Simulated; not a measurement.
## Kick test of a cell of Hf2Fe

The structure comes from a generated guess, relaxed at this level; another structure or a mixture of phases may lie lower.

Level of theory: DFT PBE, scalar-relativistic, plane waves, PAW. Settings: cutoff 420 eV, Γ-centred mesh 10×10×16 on the computed 3-atom cell, Gaussian smearing of 0.10 eV; no spin polarisation.

The cell below (3 atoms, space group P4/mmm (No. 123)) is relaxed within its symmetry.

```xyz
3
Lattice="4.7649 0.0000 0.0000 0.0000 4.7649 0.0000 0.0000 0.0000 2.8948" Properties=species:S:1:pos:R:3 pbc="T T T"
Hf    0.0000    2.3824    1.4474
Hf    2.3824    0.0000    1.4474
Fe    0.0000    0.0000    1.4474
```

For the test a repeat of it with 6 atoms (edges 2.89, 4.76, 9.53 Å) was strained at random (σ = 1.5 % a component), the atoms were moved at random (σ = 0.15 Å), and all was relaxed again on a coarse 8×4×2 mesh (in the run’s order of axes) with 0.20 eV smearing, with no symmetry imposed.

Spin–orbit coupling, which can matter for Hf, is left out. Trial moments died out on the coarse mesh, so the last step has no spin; another magnetic start might hold.

Q: What happens?

A: It doesn't return. The energy falls by 818 meV/atom on that mesh, the volume changes by -10.1 %, and the end has space group Pmmm (No. 47) at a loose tolerance. Relaxed again on a 12×10×4 mesh with 0.10 eV smearing, the new structure lies 804 meV/atom below the first (mesh in the axes of the run's cell; the cell below is made exact in the group named). Space group Pmmm (No. 47), orthorhombic, a = 3.101 Å, b = 4.134 Å, c = 9.213 Å. Hf on a site of symmetry mmm is surrounded by 2 Fe at 2.50 Å and 10 Hf at 3.10–3.29 Å; Hf on a second site of symmetry mmm is surrounded by 4 Fe at 2.62 Å, 2 Hf at 3.10 Å and 4 Hf at 3.30 Å; Hf on a site of symmetry mm2 is surrounded by 4 Fe at 2.63 Å and 8 Hf at 3.10–3.30 Å; around Fe lie 7 Hf at 2.50–2.63 Å and 2 Fe at 3.10 Å.

```cif
data_structure
_symmetry_space_group_name_H-M 'Pmmm'
_symmetry_Int_Tables_number 47
_cell_length_a 3.1011
_cell_length_b 4.1339
_cell_length_c 9.2127
_cell_angle_alpha 90.000
_cell_angle_beta 90.000
_cell_angle_gamma 90.000
_cell_volume 118.10
loop_
_atom_site_label
_atom_site_type_symbol
_atom_site_symmetry_multiplicity
_atom_site_Wyckoff_symbol
_atom_site_fract_x
_atom_site_fract_y
_atom_site_fract_z
_atom_site_occupancy
Hf1 Hf 1 a 0.00000 0.00000 0.00000 1
Hf2 Hf 1 d 0.50000 0.00000 0.50000 1
Hf3 Hf 2 t 0.50000 0.50000 0.22038 1
Fe1 Fe 2 q 0.00000 0.00000 0.72901 1
```

Wall-clock times with 3 to 6 atoms in the input, where recorded: PBE single point (2 runs), 5 to 7.1 s each; PBE cell relaxation (3 runs), 50 s to 3.4 min each. They ran on one thread of AMD EPYC 9R45 (Zen 5). Launch command: `dft run input.yaml --threads 1 --pin off --max-ram 2560MiB --backend cpu --events-out ev --progress --plain --runs-dir out`. This isn't a like-for-like benchmark. The hosts were shared, and the program was a development build.
